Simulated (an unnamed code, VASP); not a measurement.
**SiC (wurtzite SiC, size series) in two plane-wave programs**

Wanted: the spread between two codes on one cell, functional and k mesh. The cell is taken from a series of runs on this material, whose earlier steps may have relaxed, scaled, displaced or heated it; both programs get it as it stands.

Program: the unnamed code. Level of theory: plane waves, with VASP 6.6.1 beside it; PBEsol. Results are calculated unless marked as measured.

### Step 1. Starting point

The cell holds 144 atoms: 72 Si and 72 C. Its edges and angles: a = 9.228 Å, b = 9.228 Å, c = 20.192 Å, α = 90.0°, β = 90.0°, γ = 120.0°. It derives from SiC (wurtzite), repeated 3×3×4. As first built, before any earlier steps moved the atoms or strained the cell (in the runner's words): wurtzite SiC (a = 3.076 A, c = 5.048 A), 3 x 3 x 4 conventional cells; ideal positions.

### Step 2. VASP: single point, PBEsol

A single point takes one fixed geometry, so differences don't come from the geometry; what else differs is listed under the comparison.

Lines of VASP's logs that name or quote its potential files are left out.

File INCAR:

```
SYSTEM = SiC
PREC = Accurate
ENCUT = 600
EDIFF = 1E-06
NELM = 120
ISMEAR = 0
SIGMA = 0.01
LREAL = Auto
ALGO = Normal
GGA = PS
NBANDS = 388
LORBIT = 11
LWAVE = .FALSE.
LCHARG = .FALSE.
ISIF = 2
LASPH = .TRUE.
GGA_COMPAT = .FALSE.
EFERMI = MIDGAP
```

File POSCAR:

```
SiC
1.0
    9.2280000000      0.0000000000      0.0000000000
   -4.6140000000      7.9916820000      0.0000000000
    0.0000000000      0.0000000000     20.1920000000
Si C
72 72
Direct
    0.0000000000      0.0000000000      0.0002830000
    0.1111110000      0.2222220000      0.1252830000
    0.0000000000      0.0000000000      0.2502830000
    0.1111110000      0.2222220000      0.3752830000
    0.0000000000      0.0000000000      0.5002830000
    0.1111110000      0.2222220000      0.6252830000
    0.0000000000      0.0000000000      0.7502830000
    0.1111110000      0.2222220000      0.8752830000
    0.0000000000      0.3333330000      0.0002830000
    0.1111110000      0.5555560000      0.1252830000
    0.0000000000      0.3333330000      0.2502830000
    0.1111110000      0.5555560000      0.3752830000
    0.0000000000      0.3333330000      0.5002830000
    0.1111110000      0.5555560000      0.6252830000
    0.0000000000      0.3333330000      0.7502830000
    0.1111110000      0.5555560000      0.8752830000
    0.0000000000      0.6666670000      0.0002830000
    0.1111110000      0.8888890000      0.1252830000
    0.0000000000      0.6666670000      0.2502830000
    0.1111110000      0.8888890000      0.3752830000
    0.0000000000      0.6666670000      0.5002830000
    0.1111110000      0.8888890000      0.6252830000
    0.0000000000      0.6666670000      0.7502830000
    0.1111110000      0.8888890000      0.8752830000
    0.3333330000      0.0000000000      0.0002830000
    0.4444440000      0.2222220000      0.1252830000
    0.3333330000      0.0000000000      0.2502830000
    0.4444440000      0.2222220000      0.3752830000
    0.3333330000      0.0000000000      0.5002830000
    0.4444440000      0.2222220000      0.6252830000
[... 108 atom lines left out ...]
    0.7777780000      0.8888890000      0.2809670000
    0.6666670000      0.6666670000      0.4059670000
    0.7777780000      0.8888890000      0.5309670000
    0.6666670000      0.6666670000      0.6559670000
    0.7777780000      0.8888890000      0.7809670000
    0.6666670000      0.6666670000      0.9059670000
```

File KPOINTS:

```
Automatic mesh
0
Gamma
1 1 1
0 0 0
```

Potentials, in the order of the species: Si and C (PBE family, release 64).

Launch:

```
$ export OMP_NUM_THREADS=3
$ mpirun -np 1 vasp_gam
```

Log:

```text
[banner, memory and clock lines left out]
running    1 mpi-ranks, on    1 nodes
[...]
Offloading initialized ...    1 GPUs detected
[...]
|                                                                             |
|               ----> ADVICE to this user running VASP <----                  |
|                                                                             |
|     You enforced a specific xc type in the INCAR file but a different       |
|     [... a line on the potential file left out ...]
|     I HOPE YOU KNOW WHAT YOU ARE DOING!                                     |
|                                                                             |

 LDA part: xc-table for (Slater+PW92), standard interpolation
 POSCAR, INCAR and KPOINTS ok, starting setup
[...]
entering main loop
       N       E                     dE             d eps       ncg     rms          rms(c)
DAV:   1     0.359467753486E+04    0.35947E+04   -0.33004E+05   776   0.161E+03
DAV:   2    -0.850415657906E+03   -0.44451E+04   -0.41608E+04   988   0.297E+02
DAV:   3    -0.125442111125E+04   -0.40401E+03   -0.39920E+03   944   0.842E+01
DAV:   4    -0.126496129618E+04   -0.10540E+02   -0.10493E+02   912   0.147E+01
[...]
DAV:  13    -0.112618904935E+04   -0.10545E-04   -0.87277E-06   920   0.381E-03    0.117E-02
DAV:  14    -0.112618904781E+04    0.15375E-05   -0.81311E-07   520   0.124E-03    0.254E-03
DAV:  15    -0.112618904797E+04   -0.16146E-06   -0.34555E-07   520   0.851E-04
   1 F= -.11261890E+04 E0= -.11261890E+04  d E =0.000000E+00
```

Parts of OUTCAR (step 2):

```text
  FREE ENERGIE OF THE ION-ELECTRON SYSTEM (eV)
  ---------------------------------------------------
  free  energy   TOTEN  =     -1126.1890479745 eV

  energy  without entropy=    -1126.1890479745  energy(sigma->0) =    -1126.18904797
```

The run ends at a pressure of 0.98 GPa, with forces up to 0.0025 eV/Å.

### Step 3. The unnamed code: single point, PBEsol

The unnamed code runs on its PAW soft_1 files.

The same cell, functional and mesh now go to the unnamed code, which takes its cutoff from its data sets.

File input.yaml:

```yaml
crystal:
  lattice:
    - [9.228, 0.0, 0.0]
    - [-4.614, 7.9916824261228, 0.0]
    - [0.0, 0.0, 20.192]
  atoms:
    - { symbol: Si, position: [6.625641450929612e-21, 1.3251282901859355e-20, 0.00028343783784037633] }
    - { symbol: C, position: [0.11111111111111108, 0.22222222222222215, 0.03096656216215963] }
    - { symbol: Si, position: [0.11111111111111108, 0.22222222222222215, 0.12528343783784038] }
    - { symbol: C, position: [-6.625641450929654e-21, -1.3251282901859403e-20, 0.15596656216215965] }
    - { symbol: Si, position: [6.625641450929633e-21, 1.3251282901859371e-20, 0.25028343783784035] }
    - { symbol: C, position: [0.11111111111111108, 0.22222222222222215, 0.28096656216215965] }
    - { symbol: Si, position: [0.11111111111111108, 0.22222222222222215, 0.37528343783784035] }
    - { symbol: C, position: [-6.625641450929653e-21, -1.3251282901859403e-20, 0.40596656216215954] }
    - { symbol: Si, position: [6.625641450929642e-21, 1.3251282901859376e-20, 0.5002834378378404] }
    - { symbol: C, position: [0.11111111111111108, 0.22222222222222215, 0.5309665621621596] }
    - { symbol: Si, position: [0.11111111111111108, 0.22222222222222215, 0.6252834378378406] }
    - { symbol: C, position: [-6.625641450929658e-21, -1.32512829018594e-20, 0.6559665621621598] }
    - { symbol: Si, position: [6.625641450929636e-21, 1.3251282901859368e-20, 0.7502834378378404] }
    - { symbol: C, position: [0.11111111111111108, 0.22222222222222215, 0.7809665621621596] }
    - { symbol: Si, position: [0.11111111111111108, 0.22222222222222215, 0.8752834378378405] }
    - { symbol: C, position: [-6.625641450929642e-21, -1.3251282901859406e-20, 0.9059665621621594] }
    - { symbol: Si, position: [-7.285109734442365e-17, 0.3333333333333332, 0.0002834378378403763] }
    - { symbol: C, position: [0.11111111111111101, 0.5555555555555554, 0.03096656216215963] }
    - { symbol: Si, position: [0.11111111111111101, 0.5555555555555554, 0.12528343783784038] }
    - { symbol: C, position: [-7.285109734442365e-17, 0.3333333333333332, 0.15596656216215965] }
    - { symbol: Si, position: [-7.285109734442365e-17, 0.3333333333333332, 0.25028343783784035] }
    - { symbol: C, position: [0.11111111111111101, 0.5555555555555554, 0.28096656216215965] }
    - { symbol: Si, position: [0.11111111111111101, 0.5555555555555554, 0.37528343783784035] }
    - { symbol: C, position: [-7.285109734442365e-17, 0.3333333333333332, 0.40596656216215954] }
    - { symbol: Si, position: [-7.285109734442365e-17, 0.3333333333333332, 0.5002834378378404] }
    - { symbol: C, position: [0.11111111111111101, 0.5555555555555554, 0.5309665621621596] }
    - { symbol: Si, position: [0.11111111111111101, 0.5555555555555554, 0.6252834378378406] }
    - { symbol: C, position: [-7.285109734442365e-17, 0.3333333333333332, 0.6559665621621598] }
    - { symbol: Si, position: [-7.285109734442365e-17, 0.3333333333333332, 0.7502834378378404] }
    - { symbol: C, position: [0.11111111111111101, 0.5555555555555554, 0.7809665621621596] }
[... 108 atom lines left out ...]
    - { symbol: Si, position: [0.7777777777777777, 0.8888888888888886, 0.6252834378378406] }
    - { symbol: C, position: [0.6666666666666665, 0.6666666666666664, 0.6559665621621598] }
    - { symbol: Si, position: [0.6666666666666665, 0.6666666666666664, 0.7502834378378404] }
    - { symbol: C, position: [0.7777777777777777, 0.8888888888888886, 0.7809665621621596] }
    - { symbol: Si, position: [0.7777777777777777, 0.8888888888888886, 0.8752834378378405] }
    - { symbol: C, position: [0.6666666666666665, 0.6666666666666664, 0.9059665621621594] }
kpoints:
  mp_grid:
    grid: [1, 1, 1]
hamiltonian:
  xc: pbesol
  pseudopotentials:
    kind: paw
    xc_functional: pbe
    paw:
      folder: "./paw"
scf:
  occupations:
    method: fixed
output:
  forces: true
  stress: true
  eigenvalues: true
```

Launch:

```
$ python curve.py
```

This run, without the script's others, took 9.3 s on 4 threads of AMD EPYC 7R13 (Zen 3), shared host.

### Step 4. Differences

Known differences besides the potentials themselves: fixed occupations in the unnamed code, narrow Gaussian smearing in VASP; the unnamed code makes its cores anew for this functional, VASP keeps those of its PBE data sets; the unnamed code takes its cutoff from its data sets, VASP runs at 600 eV. Total energies have different zeros and are not compared.

The two programs side by side:

```tsv
quantity	unnamed code	VASP	difference
pressure (GPa)	0.77	0.98	-0.21
gap on the k mesh (eV)	2.092	2.081	+0.011
```

A gap on the mesh is an upper bound, since the band edges may lie between its points.

### Step 5. Outcome

```yaml
difference_in_gap_on_the_k_mesh_single_point_pbesol: 0.011 eV
```

The difference in gap on the k mesh is 0.011 eV (single point, PBEsol), within the 0.08 eV picked in this series as the mark of a large difference. How closely two codes agree says nothing of how well the functional describes the real material.

[Lines on the potential files, build, host, timing and source positions are cut from VASP's logs without a mark.]

[Logs are printed without paths, hosts, clocks, repeated set-up lines and the standing remarks that a program may print on its own settings, such as how far it seeks lower states.]

[Hosts, paths, dates, database ids (printed as entryN), source tags and the programs' standing remarks are cut or masked in the printed files.]

[VASP runs that did not converge can be left out without a line of their own.]
